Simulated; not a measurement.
# InGaP2: the band gap up the ladder of functionals

The task here is to estimate one member of a computed series from the others.

The runs shown are made with an electronic-structure code. PAW datasets, plane waves. (Calculated; spin-unpolarised; the phase may be known or hypothetical.)

### The cell

The cell was relaxed beforehand with r2SCAN.

Space group Pmn2_1 (No. 31), orthorhombic; a = 4.005 Å, b = 8.050 Å, c = 5.674 Å in the conventional setting, 22.86 Å³ an atom. Near Ga stand 4 P at 2.36–2.40 Å; near P stand 3 Ga at 2.37–2.40 Å and 1 In at 2.56 Å; near In stand 4 P at 2.53–2.56 Å; near P stand 1 Ga at 2.36 Å and 3 In at 2.53–2.55 Å.

As a file:

```cif
data_structure
_symmetry_space_group_name_H-M 'Pmn2_1'
_symmetry_Int_Tables_number 31
_cell_length_a 4.0047
_cell_length_b 8.0500
_cell_length_c 5.6736
_cell_angle_alpha 90.000
_cell_angle_beta 90.000
_cell_angle_gamma 90.000
_cell_volume 182.90
loop_
_atom_site_label
_atom_site_type_symbol
_atom_site_symmetry_multiplicity
_atom_site_Wyckoff_symbol
_atom_site_fract_x
_atom_site_fract_y
_atom_site_fract_z
_atom_site_occupancy
Ga1 Ga 2 a 0.00000 0.61634 0.00262 1
P1 P 2 a 0.50000 0.61088 0.76895 1
In1 In 2 a 0.00000 0.13432 0.99991 1
P2 P 2 a 0.50000 0.13790 0.72851 1
```

The first run:

input.yaml reads:

```yaml
crystal:
  lattice:
    - [4.0046924716, 0.0, 0.0]
    - [0.0, 8.0499577415, 0.0]
    - [0.0, 0.0, 5.673637524]
  atoms:
    - { symbol: Ga, position: [0.0, 0.6163395555, 0.0026222227] }
    - { symbol: P, position: [0.5, 0.6108829474, 0.7689540483] }
    - { symbol: Ga, position: [0.5, 0.3836604445, 0.5026222227] }
    - { symbol: P, position: [0.0, 0.3891170526, 0.2689540483] }
    - { symbol: In, position: [0.0, 0.1343154238, -9.07956e-05] }
    - { symbol: P, position: [0.5, 0.1379008084, 0.7285145246] }
    - { symbol: In, position: [0.5, 0.8656845762, 0.4999092044] }
    - { symbol: P, position: [0.0, 0.8620991916, 0.2285145246] }
kpoints:
  mp_grid: { grid: [6, 4, 4] }
  band_path:
    path:
      - [[0.0, 0.0, 0.0], [0.5, 1.003225403001e-18, 1.519767279213e-18], [0.5, 0.5, 1.519767279213e-18], [-1.07121918879e-35, 0.5, -4.913643081381e-34], [0.0, 0.0, 0.0], [-1.191372447287e-34, 8.934138763263e-50, 0.5], [0.5, 1.003225403001e-18, 0.5], [0.5, 0.5, 0.5], [-1.191372447287e-34, 0.5, 0.5], [-1.191372447287e-34, 8.934138763263e-50, 0.5]]
      - [[0.5, 1.003225403001e-18, 1.519767279213e-18], [0.5, 1.003225403001e-18, 0.5]]
      - [[-1.07121918879e-35, 0.5, -4.913643081381e-34], [-1.191372447287e-34, 0.5, 0.5]]
      - [[0.5, 0.5, 1.519767279213e-18], [0.5, 0.5, 0.5]]
    npoints: 10
hamiltonian:
  xc: pbe
scf:
  occupations: { method: fermi_dirac, width: 0.02 }
  n_extra_bands: 6
output:
  forces: true
  stress: true
  eigenvalues: true
```

Started as:

```console
> dft run input.yaml --threads 4 --pin off --max-ram 6451MiB --backend cpu --events-out ev --progress --plain --runs-dir out
```

Steps of the session up to this table: PBE bands along the symmetry lines; r2SCAN; HSE06 at the same geometry; Single point with PBE+SOC; Single point with PBE0.

One of the session's tables, all rows but one given; the rest of the session is left out.

| level | gap (eV) |
| --- | --- |
| PBE | 0.99 |
| r2SCAN | 1.46 |
| HSE06 | ? |
| PBE+SOC | 0.98 |
| PBE0 | 2.50 |

**Question.** Estimate the row for HSE06.

**Answer.** gap (eV): 1.86. In the column «gap (eV)» it lies between r2SCAN (1.46) and PBE0 (2.50).

Meshes: PBE 6×4×4, r2SCAN 6×4×4, HSE06 4×2×4, PBE+SOC 6×4×4, PBE0 4×2×4

What this shows: The gap runs from 0.98 eV (PBE+SOC) to 2.50 eV (PBE0). Against HSE06, PBE is short by 0.87 eV, at 53 % of it, and r2SCAN 79 %. PBE0 lies 0.64 eV above HSE06, which differs from it by screening the long-range exchange.

Limits of these values: Warnings in the runs' records: stress scf threshold loose, stress exchange threshold loose.

Run times: 5 timed runs behind this (inputs of 8 atoms) took 19 s to 2.7 min of wall time each (median 76 s), on 4 threads of Arm Neoverse V1. Of these: r2SCAN single point, 19 s; PBE band structure, 24 s; PBE0 single point, 2.7 min; HSE06 single point, 2.7 min. The times give a sense of scale, and aren't a controlled comparison. The hosts were shared, and the program was a development build.
